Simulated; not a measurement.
The calculation used DFT PBE, scalar-relativistic, plane waves, PAW. All cells share a 420 eV cutoff and Γ-centred k meshes spaced at most about 0.3 Å⁻¹ (about 0.25 or finer for metals, 2π included). Spin is collinear in cells that carry moments; the others ran without spin or lost their moments.

Each guess is relaxed in cell and atoms at zero pressure, on a coarse mesh first where it starts far from rest and then on a converged one. The steps can't lower the symmetry of the start, but it can rise. Energies are static (0 K, no zero-point motion).

Two unrelaxed guesses for CaZr2N3:

A.

```
CELL_PARAMETERS angstrom
4.23962 0.00000 0.00000
0.00000 4.23962 0.00000
0.00000 0.00000 5.22060
ATOMIC_POSITIONS crystal
Ca 0.00000 0.00000 0.50000
Zr 0.50000 0.50000 0.00000
Zr 0.00000 0.00000 0.00000
N 0.50000 0.50000 0.50000
N 0.00000 0.50000 0.00000
N 0.50000 0.00000 0.00000
```

B.

```
CELL_PARAMETERS angstrom
4.34329 0.00000 0.00000
0.00000 4.34329 0.00000
0.00000 0.00000 5.32086
ATOMIC_POSITIONS crystal
Ca 0.50000 0.50000 0.01890
Zr 0.50000 0.00000 0.81685
Zr 0.00000 0.50000 0.81685
N 0.50000 0.50000 0.39363
N 0.50000 0.00000 0.30015
N 0.00000 0.50000 0.30015
```

Question: Do they relax into the same structure? If not, which is lower?

Answer: No. B ends lower, by 159 meV/atom. A: P4/mmm at 15.6 Å³/atom → P4/mmm at 17.8 Å³/atom; B: P4mm at 16.7 Å³/atom → P4mm at 16.6 Å³/atom. Counting N atoms around Ca and Zr (those within 1.25 times the shortest such distance or 1.15 times the sum of covalent radii; a plus sign parts nearer from farther groups; the shortest distance is added where it is long for a bond), the end of A has Ca 4+8 from 3.0 Å, Zr 4 and the end of B has Ca 6, Zr 1+3. End of A. Conventional cell: a = 4.309 Å, c = 5.767 Å. Around Ca lie 2 Zr at 2.88 Å, 4 N at 3.05 Å and 8 N at 3.60 Å; Zr on its first site is surrounded by 4 N at 2.15 Å, 2 N at 2.88 Å and 4 Zr at 3.05 Å; around N on a site of symmetry mmm lie 4 Zr at 2.15 Å; 2 more sites not described. End of B. Conventional cell: a = 4.756 Å, c = 4.400 Å. Ca is surrounded by 2 N at 2.19–2.21 Å, 4 N at 2.38 Å and 8 Zr at 3.21–3.27 Å; Zr has 1 N at 2.06 Å, 3 N at 2.34–2.38 Å and 4 Ca at 3.21–3.27 Å; N on a site of symmetry 4mm is surrounded by 2 Ca at 2.19–2.21 Å and 4 Zr at 2.38 Å; 1 more site not described.

Ends held by symmetry can be saddle points. Neither end is the lowest form computed: that has space group Cmmm (No. 65) and lies 0.83 eV/atom below the better end. A magnetic state wasn't ruled out in cells without spin, among them P4mm. The magnetic state reached may not be the lowest. Some structure types and database cells were kept out of the candidates from the start, so a known form may be missing.
